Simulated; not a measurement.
The elements of this relaxed trial crystal are hidden behind letters.

```
lattice vectors (Å)
  -2.3073    2.3073    7.4810
   2.3073   -2.3073    7.4810
   2.3073    2.3073   -7.4810
fractional positions
X 0.6387 0.6387 0.0000
X 0.3613 0.3613 0.0000
Z 0.0000 0.0000 0.0000
Q 0.0000 0.5000 0.5000
Q 0.5000 0.0000 0.5000
Q 0.2500 0.7500 0.5000
Q 0.7500 0.2500 0.5000
```

Method: DFT PBE, scalar-relativistic, plane waves, PAW. Cutoff 420 eV, Γ-centred 12×12×12 mesh (7-atom cell), Gaussian smearing of 0.10 eV, no spin polarisation.

- Space group: I4/mmm (No. 139)
- Conventional cell: a = 4.615 Å, c = 14.962 Å
- Volume per atom: 22.76 Å³
- Density: 2.47 g/cm³
- Energy over the elements: −0.92 eV/atom
- Gap on the 12×12×12 mesh of the 7-atom cell: 0 eV (a metal)

Energies are uncorrected and count from the elements' standard states at the same level.

Q: X is an s-block element of period 4, Z is a p-block element of period 3 and Q is a p-block element of period 3. Which elements are they?

A: X = Ca, Z = Si, Q = S, so the formula is Ca2SiS4. Density times volume gives a mean mass of 2.47 × 22.76/1.6605 = 33.9 u per atom, and this set has 33.8 u. Around Ca lie 4 S at 2.85 Å and 4 S at 3.10 Å; Si is surrounded by 4 S at 2.31 Å; around S on a site of symmetry mmm lie 2 Si at 2.31 Å, 4 Ca at 3.10 Å, 4 S at 3.26 Å and 2 S at 3.74 Å; 1 more site not described. Other sets within the hints have nearly the same mass, so mass alone doesn't settle it; this one was computed.

Symmetry constrained the relaxation, so the result can be a saddle point.

Wall times with 7 atoms in the input, where recorded: PBE single point, 18 s; PBE cell relaxation (2 runs), 1.9 to 7.6 min each. They ran on one thread of Arm Neoverse N1. Launch command: `dft run input.yaml --threads 1 --pin off --max-ram 2560MiB --backend cpu --events-out ev --progress --plain --runs-dir out`. This isn't a like-for-like benchmark. The hosts were shared, so the times are rough. The program was a development build.
